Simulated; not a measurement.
Input

```yaml
crystal:
  lattice:
    - [9.5958393591, 0.0, 0.0]
    - [0.0, 9.5958393591, 0.0]
    - [0.0, 0.0, 9.5958393591]
  atoms:
    - { symbol: Cs, position: [0.0, 0.0, 0.0] }
    - { symbol: Cs, position: [0.5, 0.5, 0.5] }
    - { symbol: Cs, position: [0.25, 0.0, 0.5] }
    - { symbol: Cs, position: [0.75, 0.0, 0.5] }
    - { symbol: Cs, position: [0.5, 0.25, 0.0] }
    - { symbol: Cs, position: [0.5, 0.75, 0.0] }
    - { symbol: Cs, position: [0.0, 0.5, 0.25] }
    - { symbol: Cs, position: [0.0, 0.5, 0.75] }
hamiltonian:
  xc: r2scan
  pseudopotentials:
    kind: paw
    paw:
      Cs: "pseudopotentials/Cs.paw"
basis:
  ecutwfc: 500
  fft_grid_basis: typed
kpoints:
  mp_grid: { grid: [3, 3, 3], shift: [0, 0, 0] }
magnetization:
  spin_polarized: false
scf:
  occupations: { method: fermi_dirac, width: 0.1 }
relax:
  max_steps: 60
  f_tol: 0.01
  cell: {}
```

Output

```
Engine: dft, x86_64-unknown-linux-gnu
Pseudopotentials: kind: paw
Pseudopotential: Cs, paw, valence charge 9, recommended cutoff 500 eV (meta_gga) 
Functional definition: r2SCAN
  parameter k0 = 0.174
  parameter k1 = 0.065
  parameter a1 = 4.9479
  exchange = r2scan_x(k0 = k0, k1 = k1, a1 = a1)
  correlation = r2scan_c
Crystal: 8 atoms, lattice volume = 883.586 Å³
Basis set: ecut = 500 eV, 22575 PW (Γ), exchange–correlation on 288×288×288 points (64 copies of the dense FFT grid, shifted against one another)
Bands: 44, of which v1, the nominal top of the filled ones, is band 36 counted from 1 (35 counted from 0)
Symmetry: 48 space group operations
Space group: Pm-3n (ITA 223), of the structure as read, at distance tolerance 9.6e-5 Å
k-points: 4 of 27
Non-local potential: Cs, projectors of the file, l = 0: 3, l = 1: 2, l = 2: 2, l = 3: 2
PAW form: soft (Blöchl's): semilocal exchange-correlation on the pseudo side does not see the compensation charge
PAW frozen core: Cs, regenerated for the run's functional (the file was generated under x = pbe(κ = 0.804, μ = 0.2195149727645171), c = pbe(β = 0.06672455060314922))
PAW one-centre angular grid: Cs, 302 points (default); XC on 160 Gauss nodes
Initial density: superposition of atomic densities (neutral atoms: chi_scale 0, normalization atom), corrected by the library's trained network
Initial wavefunctions: pseudopotential atomic-orbital guess
Functional: x = r2scan, c = r2scan; τ floored in thin density (d = 2e-4 eV/Å³)
SCF iter   1: F=—  HF=-45487.374646 eV  |F-HF|=—  |Δ(HF+E_count)|=         —  Δρ=2.15e-3  dr2=4.68e-2  dr2_τ=1.26e-3  ethr=1.77e-3  ⟨swp⟩=12.5  Hψ=839  notcnv=0
SCF iter   2: F=—  HF=-45487.379631 eV  |F-HF|=—  |Δ(HF+E_count)|=   4.98e-3  Δρ=1.11e-3  dr2=1.42e-2  dr2_τ=6.58e-4  ethr=6.49e-5  ⟨swp⟩=3.8  Hψ=407  notcnv=0  defer=1
SCF iter   3: F=—  HF=-45487.383150 eV  |F-HF|=—  |Δ(HF+E_count)|=   3.52e-3  Δρ=2.68e-4  dr2=2.04e-3  dr2_τ=6.58e-5  ethr=1.97e-5  ⟨swp⟩=2.0  Hψ=304  notcnv=0
SCF iter   4: F=—  HF=-45487.384167 eV  |F-HF|=—  |Δ(HF+E_count)|=   1.02e-3  Δρ=1.03e-4  dr2=3.56e-4  dr2_τ=9.41e-6  ethr=2.84e-6  ⟨swp⟩=2.2  Hψ=332  notcnv=0
SCF iter   5: F=—  HF=-45487.384238 eV  |F-HF|=—  |Δ(HF+E_count)|=   7.15e-5  Δρ=2.99e-5  dr2=4.44e-5  dr2_τ=2.22e-7  ethr=4.94e-7  ⟨swp⟩=2.8  Hψ=313  notcnv=0
SCF iter   6: F=—  HF=-45487.384421 eV  |F-HF|=—  |Δ(HF+E_count)|=   1.83e-4  Δρ=1.30e-5  dr2=9.46e-6  dr2_τ=2.16e-8  ethr=6.17e-8  ⟨swp⟩=5.2  Hψ=407  notcnv=0
SCF iter   7: F=—  HF=-45487.384421 eV  |F-HF|=—  |Δ(HF+E_count)|=   5.80e-7  Δρ=3.53e-6  dr2=3.68e-7  dr2_τ=3.01e-9  ethr=1.31e-8  ⟨swp⟩=2.2  Hψ=312  notcnv=0
...
  E_xc         = -1286.628325
  E_vxc        = -1084.414039  (∫ρ·V_xc dr)
  E_paw        = -40746.422575  (= ΣΔE_a)
  E_vpaw       = -158.340732  (= ΣTr[D̂ρ^β])
  E_aug_tail   = -0.000002  (compensation charges beyond the density's cutoff)
  E_vtau       = 54.462276  (kinetic-family band-sum trace: ∫τ·v_τ [+ j·A + Jᵃ·Aᵃ] dr)
  E_ewald      = -2697.144381
  E_core_change = 0.399034  (= ΣΔE_core)
  E_smearing   = -0.329230  (= −TS)
  E_closure    = -0.000000  (closes the sum)
  Σ components = -45487.460677   (vs F -45487.460677, Δ=0.00e0)
--- Forces (eV/Å), atoms counted from 1 ---
  atom   1  Cs     0.00000000     0.00000000     0.00000000
  atom   2  Cs     0.00000000     0.00000000    -0.00000000
  atom   3  Cs    -0.00000000     0.00000000     0.00000000
  atom   4  Cs     0.00000000    -0.00000000    -0.00000000
  atom   5  Cs    -0.00000000     0.00000000    -0.00000000
  atom   6  Cs     0.00000000    -0.00000000     0.00000000
  atom   7  Cs    -0.00000000    -0.00000000     0.00000000
  atom   8  Cs     0.00000000     0.00000000    -0.00000000
  max |Σ_I F_I| component: 4.70e-19 eV/Å
--- Stress (GPa, compression-positive) ---
        0.002540      -0.000000      -0.000000
       -0.000000       0.002540       0.000000
        0.000000       0.000000       0.002540
  P = ⅓ Tr σ = 0.0025 GPa (0.025 kbar)
--- Band table (eV) ---
  k-point 0: bands = ["-22.8386", "-22.8375", "-22.8302", "-22.8299", "-22.8299", "-22.8230", "-22.8230", "-22.8230", "-9.3844", "-9.3844", "-9.3716", "-9.3145", "-9.3145", "-9.3145", "-9.2949", "-9.2949", "-9.2949", "-9.2469", "-9.2469", "-9.2469", "-9.2411", "-9.2411", "-9.2411", "-9.2382", "-9.2382", "-9.2382", "-9.2325", "-9.2325", "-9.2325", "-9.2131", "-9.2131", "-9.2131", "0.3026", "1.9692", "1.9692", "2.0141", "2.2196", "2.2196", "2.2196", "2.9679", "2.9679", "2.9679", "2.9818", "2.9818"]
  k-point 1: bands = ["-22.8382", "-22.8376", "-22.8302", "-22.8301", "-22.8283", "-22.8248", "-22.8230", "-22.8230", "-9.3853", "-9.3812", "-9.3398", "-9.3127", "-9.3127", "-9.2993", "-9.2993", "-9.2943", "-9.2814", "-9.2587", "-9.2523", "-9.2523", "-9.2509", "-9.2475", "-9.2447", "-9.2404", "-9.2401", "-9.2401", "-9.2322", "-9.2322", "-9.2306", "-9.2306", "-9.2138", "-9.2138", "0.5394", "1.1879", "2.1342", "2.1530", "2.2794", "2.2794", "2.6008", "2.6008", "2.7230", "2.7406", "3.0369", "3.0646"]
  k-point 2: bands = ["-22.8379", "-22.8376", "-22.8303", "-22.8286", "-22.8282", "-22.8249", "-22.8247", "-22.8230", "-9.3861", "-9.3460", "-9.3413", "-9.3092", "-9.3039", "-9.3000", "-9.2922", "-9.2853", "-9.2828", "-9.2618", "-9.2589", "-9.2585", "-9.2555", "-9.2541", "-9.2457", "-9.2405", "-9.2393", "-9.2393", "-9.2383", "-9.2375", "-9.2374", "-9.2303", "-9.2303", "-9.2147", "0.7671", "1.3856", "1.3884", "1.9169", "2.3133", "2.3439", "2.5602", "2.6193", "2.8559", "2.9446", "3.0167", "3.0896"]
  k-point 3: bands = ["-22.8377", "-22.8375", "-22.8287", "-22.8284", "-22.8284", "-22.8249", "-22.8249", "-22.8247", "-9.3487", "-9.3487", "-9.3451", "-9.3002", "-9.3002", "-9.2962", "-9.2890", "-9.2829", "-9.2829", "-9.2639", "-9.2621", "-9.2555", "-9.2555", "-9.2519", "-9.2492", "-9.2492", "-9.2420", "-9.2412", "-9.2412", "-9.2379", "-9.2377", "-9.2377", "-9.2362", "-9.2362", "0.9852", "1.5739", "1.5739", "1.5778", "2.0613", "2.0613", "2.0872", "2.4458", "3.1376", "3.1376", "3.2626", "3.2948"]
--- Relaxed structure (4 steps of the walk, 4 accepted, 1 SCFs on fresh bases) ---
  F+E_penalty+E_count = -45487.46067731 eV   max|allowed force component| = 1.879e-18 eV/Å   (the final SCF, on the basis selected at the relaxed cell)
  cell:  # Å, volume = 990.8911 Å³
    - [9.969544354808164, -6.419766481290786e-34, -2.5679065925163143e-34]
    - [3.8518598887744713e-34, 9.969544354808164, -1.2839532962581572e-34]
    - [-2.5679065925163143e-34, -1.2839532962581572e-34, 9.969544354808164]
  atoms:
    - { symbol: Cs, position: [2.760342795172968e-36, -1.1738194402579842e-35, 6.598689285502244e-37] }
    - { symbol: Cs, position: [0.5, 0.5, 0.5] }
    - { symbol: Cs, position: [0.25, -4.999752554703642e-35, 0.5] }
    - { symbol: Cs, position: [0.7500000000000001, -1.0692857486064631e-35, 0.5] }
    - { symbol: Cs, position: [0.5, 0.25, 7.1213577437598604e-37] }
    - { symbol: Cs, position: [0.5, 0.7500000000000001, 1.8097395367169586e-36] }
    - { symbol: Cs, position: [7.706093081435544e-36, 0.5, 0.25] }
    - { symbol: Cs, position: [-1.0094034600099948e-36, 0.5, 0.7500000000000001] }
```

Timing: the r2SCAN relaxation behind this (8 atoms in its input) took 3.3 min of wall time on 2 threads (processor not recorded). The program was a development build.
